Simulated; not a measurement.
An input (plane waves, PAW) for EuS in the rocksalt structure that has something wrong with it:

```yaml
crystal:
  lattice:
    - [0.0, 1.55402158, 1.55402158]
    - [1.55402158, 0.0, 1.55402158]
    - [1.55402158, 1.55402158, 0.0]
  atoms:
    - { symbol: Eu, position: [0.5, 0.5, 0.5], spin: 7.0 }
    - { symbol: S, position: [0.0, 0.0, 0.0] }
basis:
  ecutwfc: 500
  ecutrho_ratio: 4
kpoints:
  mp_grid: { grid: [10, 10, 10] }
hamiltonian:
  xc: r2scan
scf:
  occupations: { method: gaussian, width: 0.05 }
  max_iter: 60
output:
  forces: true
  stress: true
magnetization:
  spin_polarized: true
```

Launched as:
```sh
dft run input.yaml --threads 2 --pin off --max-ram 2662MiB --backend cpu --events-out ev --progress --plain --runs-dir out
```

What the program printed:

SCF trace (energy estimate counted from the last row):
```tsv
iteration	ΔE (eV)	density residual (eV)	M (μB)
1	58.437	7.79e1	1.667
2	71.552	5.67e0	6.051
3	66.073	5.35e-1	5.184
4	55.249	1.73e-1	4.718
5	52.424	2.38e-1	4.635
6	43.417	6.38e-2	3.850
7	21.025	1.21e0	3.305
8	17.906	1.35e-1	3.044
9	13.927	2.28e-1	2.900
10	10.220	1.32e-1	2.870
11	9.335	1.18e-1	2.856
…	…	…	…
27	0.000	1.18e-8	1.548
28	0.000	2.86e-10	1.548
29	0.000	5.26e-10	1.548
30	0.000	1.05e-9	1.547
```

```
SCF 1 converged in 30 iterations: F = -9588.154538 eV  dr2 = 1.05e-9
SCF converged after 30 iterations
Magnetization: 1.5472 μB (12.2736 up, 10.7264 down)
Absolute magnetization: 1.5978 μB (∫|ρ↑−ρ↓|, with the PAW one-centre terms)
Per-site moments (μB) at R_I (Å): [(1.35482, 0.64103), (-0.01344, 0.64103)]
Free energy (F): -9588.154538 eV
E sigma→0 (E₀):  -9588.153655 eV
Entropy (-TS):   -0.001766 eV (-0.883 meV/atom)
Fermi energy:    74.388411 eV
--- Forces (eV/Å), atoms counted from 1 ---
  atom   1  Eu     0.00000000     0.00000000     0.00000000
  atom   2  S      0.00000000     0.00000000     0.00000000
--- Stress (GPa, compression-positive) ---
     4115.178825       0.000000       0.000000
        0.000000    4115.178825       0.000000
        0.000000       0.000000    4115.178825
  P = ⅓ Tr σ = 4115.1788 GPa (41151.788 kbar)
```

Question: What is wrong with it?

Answer: A lattice far too small. Against the sound input: crystal.lattice: changed (the cap on iterations is only a precaution).

The run converged all the same; its pressure of 4115 GPa shows the fault against the sound run's. Its energy lies 51398 meV/atom from the sound one. Cost: 5.7 s on 2 threads of Arm Neoverse V2 (shared host), peak memory 0.34 GiB. The run before the change (r²SCAN, 500 eV, 10×10×10 mesh) gave:

```tsv
run	P (GPa)	gap on the mesh (eV)	cell moment (μB)	largest force component (eV/Å)
sound	0.0	metal	6.99	0.000
spoiled	4115.2	metal	1.55	0.000
```

The two runs also differ in their start: the sound one had the moments 7.47, 0.00 μB typed, and went on from the state of an earlier run.

The compound is reported in the structure type of the start.

Of that run: Semilocal functionals without a Hubbard U often give a metal, as here, for f-electron compounds that are insulators. The run wasn't fully tested for a lower electronic state.
